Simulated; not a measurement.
# How far is this Si3N4 from the hull?

Method: DFT PBE, scalar-relativistic, plane waves, PAW. All cells share a 420 eV cutoff and Γ-centred k meshes spaced at most about 0.3 Å⁻¹ (2π included). No spin polarisation.

Energies over the elements count from the elements' standard structures at the same level (N₂ as a molecule), with no fitted energy shifts.

These are static total energies at zero pressure.

The competitors are the elements and 2 reference phases of this chemical system (from databases or known types: Si3N4, SiN), relaxed at the same level; other known phases may be missing.

The candidate was reached from: 3-, 4-connected net, changed on relaxing.

```xyz
14
Lattice="0.0000 3.8944 3.8944 3.8944 0.0000 3.8944 3.8944 3.8944 0.0000" Properties=species:S:1:pos:R:3 pbc="T T T"
Si    1.9472    1.9472    1.9472
Si    0.0000    0.0000    0.0000
Si    4.8680    2.9208    2.9208
Si    2.9208    2.9208    4.8680
Si    2.9208    4.8680    2.9208
Si    4.8680    4.8680    4.8680
N     4.9261    6.7572    4.9261
N     2.9789    2.9789    2.9789
N     6.7572    4.9261    4.9261
N     4.8100    4.8100    2.9789
N     4.8100    2.9789    4.8100
N     4.9261    4.9261    6.7572
N     2.9789    4.8100    4.8100
N     6.7572    6.7572    6.7572
```

**Question.** Is it stable, and against what?

**Answer.** Not the lowest form: another structure of the same formula lies lower. Its formation energy is -0.917 eV/atom. The lowest competing phase at this composition is this:

```tsv
phase	space group	source	share of atoms	ΔE_f (eV/atom)
Si3N4	P6_3/m (No. 176)	COD	1.0000	-1.061
```

The candidate lies 144 meV/atom above this phase. The same end was reached from a cell from COD that may be a prediction. It is metastable at best. Whether it is a true minimum wasn't tested by phonons.
